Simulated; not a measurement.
Method: DFT PBE, scalar-relativistic, plane waves, PAW. All cells share a 420 eV cutoff and Γ-centred k meshes spaced at most about 0.3 Å⁻¹ (about 0.25 or finer for metals, 2π included). Spin is collinear in cells that carry moments; the others ran without spin or lost their moments.

Temperature and zero-point effects are left out.

Two forms of C4N were relaxed alike.

1. (no moments)

```
CELL_PARAMETERS angstrom
2.46430 -3.84170 0.00000
2.46430 3.84170 0.00000
-0.33077 0.00000 3.58686
ATOMIC_POSITIONS crystal
C 0.12376 0.12376 0.54134
C 0.87625 0.87625 0.45866
C 0.59391 0.59391 0.34871
C 0.40609 0.40609 0.65129
N 0.50000 0.50000 0.00000
```

2. (parallel moments up to 0.9 μB)

```
CELL_PARAMETERS angstrom
2.44051 0.00000 0.00000
-1.22025 2.11354 0.00000
0.00000 0.00000 11.47558
ATOMIC_POSITIONS crystal
C 0.33333 0.66667 0.68573
C 0.33333 0.66667 0.31427
C 0.66667 0.33333 0.31427
C 0.66667 0.33333 0.68573
N 0.00000 0.00000 0.00000
```

Problem. Which is lower in energy, and by how much?

Solution. Cell 1 is lower, by 158 meV/atom. Cell 1 has space group C2/m (No. 12), 13.6 Å³/atom and no gap on its mesh; cell 2 has space group P6/mmm (No. 191), 11.8 Å³/atom and no gap. Counting C atoms around N (those within 1.25 times the shortest such distance or 1.15 times the sum of covalent radii; a plus sign parts nearer from farther groups; the shortest distance is added where it is long for a bond), cell 1 has N 2 and cell 2 has N 12+12 from 3.9 Å. Cell 1 holds C–C chains (shortest 1.23 Å); cell 2 holds C–C nets (shortest 1.41 Å). Their magnetic states differ too. Even the lower one lies +0.87 eV/atom against the reference forms of the elements (uncorrected), so neither is stable at this level. In cell 1, C on its first site has 1 C at 1.23 Å and 1 C at 1.41 Å; C on its second site is surrounded by 1 N at 1.30 Å and 2 C at 1.41–1.49 Å; N has 2 C at 1.30 Å. In cell 2, C has 3 C at 1.41 Å; N is surrounded by 6 N at 2.44 Å (long contacts). Both come from invented guesses.

Weakly bound directions are ill-defined at this level, which has no dispersion term (C2/m, P6/mmm), and this can change margins and order among such cells. In C2/m an odd number of electrons in the primitive cell allows no gap without spin; a larger cell or a magnetic state could open one. The magnetic state reached may not be the lowest. Cells relaxed within their symmetry can be saddle points. Some types were kept out of the candidates beforehand, so the set may lack a known form.
